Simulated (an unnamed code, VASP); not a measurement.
# Ag in VASP and in the unnamed code

The input INCAR:

```
PREC = Accurate
ENCUT = 600
EDIFF = 1E-7
ISMEAR = 0
SIGMA = 0.1
LREAL = False
LASPH = True
NELM = 100
ALGO = Normal
ISIF = 3
LWAVE = False
LCHARG = False
GGA = PS
IBRION = 2
NSW = 90
EDIFFG = -0.04
```

Contents of KPOINTS:

```
regular mesh
0
Gamma
  8 8 8
```

POSCAR

```
Ag
1.0
   -1.6630099053      1.6630099053      1.5063644006
    1.6630099053     -1.6630099053      1.5063644006
    1.6630099053      1.6630099053     -1.5063644006
Ag
1
Direct
    0.5000000000      0.5000000000      0.0000000000
```

Input for the unnamed code:

```yaml
crystal:
  lattice:
    - [-1.6630099053, 1.6630099053, 1.5063644006]
    - [1.6630099053, -1.6630099053, 1.5063644006]
    - [1.6630099053, 1.6630099053, -1.5063644006]
  atoms:
    - { symbol: Ag, position: [0.5, 0.5, 0.0] }
basis:
  ecutwfc: 420
kpoints:
  mp_grid: { grid: [8, 8, 8] }
hamiltonian:
  xc: pbesol
scf:
  occupations: { method: gaussian, width: 0.1 }
  lower_state_search: "off"
output:
  forces: true
  stress: true
  eigenvalues: true
relax:
  adjacent_minimum: "off"
  f_tol: 0.04
  max_steps: 70
  cell: { stress_tol: 0.4 }
```

Alike in both runs: task relaxation of cell and atoms; functional PBEsol; k mesh 8 × 8 × 8; occupations gaussian, width 0.1 eV; no spin polarisation.

|  | VASP | unnamed code |
| --- | --- | --- |
| version | VASP 6.6.1 | unnamed code |
| potentials or method | VASP PAW PBE potentials, release 64 (Ag) | scalar-relativistic, plane waves, PAW |
| plane-wave cutoff (eV) | 600 | 420 |
| valence electrons in the cell | 11 | 19 |

```csv
,VASP,unnamed code,unnamed code less VASP
"gap on the k mesh at the Fermi level, each at its own relaxed structure (eV)",none,none,-
relaxed volume (Å³/atom),16.90,16.88,-0.018
relaxed cell length with the largest relative difference (Å),2.811,2.810,-0.0008
energy change over the relaxation (meV/atom),-3,-3,-0.3
```

A gap of «none» marks a metal or a gap that the smearing closes. The two sets of potentials don't hold the same shells in valence.

Caveats: the PAW data sets were made with another functional, which shifts forces and pressure a little (VASP).
